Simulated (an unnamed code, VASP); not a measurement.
One calculation of Pd, two programs

Contents of INCAR:

```
AGGAC = 1.0
AGGAX = 1.0
ALDAC = 0.0
ALDAX = 1.0
ALGO = Normal
EDIFF = 1E-6
EDIFFG = -0.01
ENCUT = 600
GGA = B5
IBRION = 2
ISIF = 3
ISMEAR = -1
LASPH = True
LCHARG = False
LREAL = False
LWAVE = False
NELM = 100
NSW = 80
PREC = Accurate
SIGMA = 0.1
```

The input KPOINTS:

```
k-points
0
Gamma
  10 10 10
```

File POSCAR:

```
Pd
1.0
    0.0000000000      2.7082278367      2.7082278367
    2.7082278367      0.0000000000      2.7082278367
    2.7082278367      2.7082278367      0.0000000000
Pd
2
Direct
    0.1250000000      0.1250000000      0.1250000000
    0.8750000000      0.8750000000      0.8750000000
```

Input for the unnamed code:

```yaml
crystal:
  lattice:
    - [0.0, 2.7082278367, 2.7082278367]
    - [2.7082278367, 0.0, 2.7082278367]
    - [2.7082278367, 2.7082278367, 0.0]
  atoms:
    - { symbol: Pd, position: [0.125, 0.125, 0.125] }
    - { symbol: Pd, position: [0.875, 0.875, 0.875] }
hamiltonian:
  xc: blyp
  pseudopotentials:
    kind: paw
    paw:
      Pd: "pseudopotentials/Pd.paw"
basis:
  ecutwfc: 420
  fft_grid_basis: typed
kpoints:
  mp_grid: { grid: [10, 10, 10], shift: [0, 0, 0] }
magnetization:
  spin_polarized: false
scf:
  occupations: { method: fermi_dirac, width: 0.1 }
relax:
  max_steps: 60
  f_tol: 0.01
  cell: {}
output:
  write_density: true
  write_potential: true
  elf: true
  volumetric_format: npy
```

The cell was built by a generator and needn't be a form met in nature.

Alike in both runs: task relaxation of cell and atoms; functional BLYP; k mesh 10 × 10 × 10; occupations fermi-dirac, width 0.1 eV; no spin polarisation.

|  | VASP | unnamed code |
| --- | --- | --- |
| version | VASP 6.6.1 | unnamed code |
| potentials or method | VASP PAW PBE potentials, release 64 (Pd) | plane waves (420 eV) with PAW, scalar-relativistic |
| plane-wave cutoff (eV) | 600 | 420 |
| valence electrons in the cell | 20 | 36 |

```tsv
	VASP	unnamed code	unnamed code less VASP
relaxed volume (Å³/atom)	26.14	26.12	-0.026
relaxed cell length with the largest relative difference (Å)	4.197	4.196	-0.0014
energy change over the relaxation (meV/atom)	-457	-462	-4.7
```

The two sets of potentials don't hold the same shells in valence.

Caveats: the volume moved by over 15 % (VASP); the PAW data sets were made with another functional, which shifts forces and pressure a little (VASP).

Time and hardware:

- unnamed code: 8.1 s of wall time on 2 threads of an Intel Xeon 6975P-C (Granite Rapids).

Each time is that of a single run on a shared host, so it is rough. The unnamed code's time covers its whole relaxation, of 9 steps. The unnamed code was a development build.
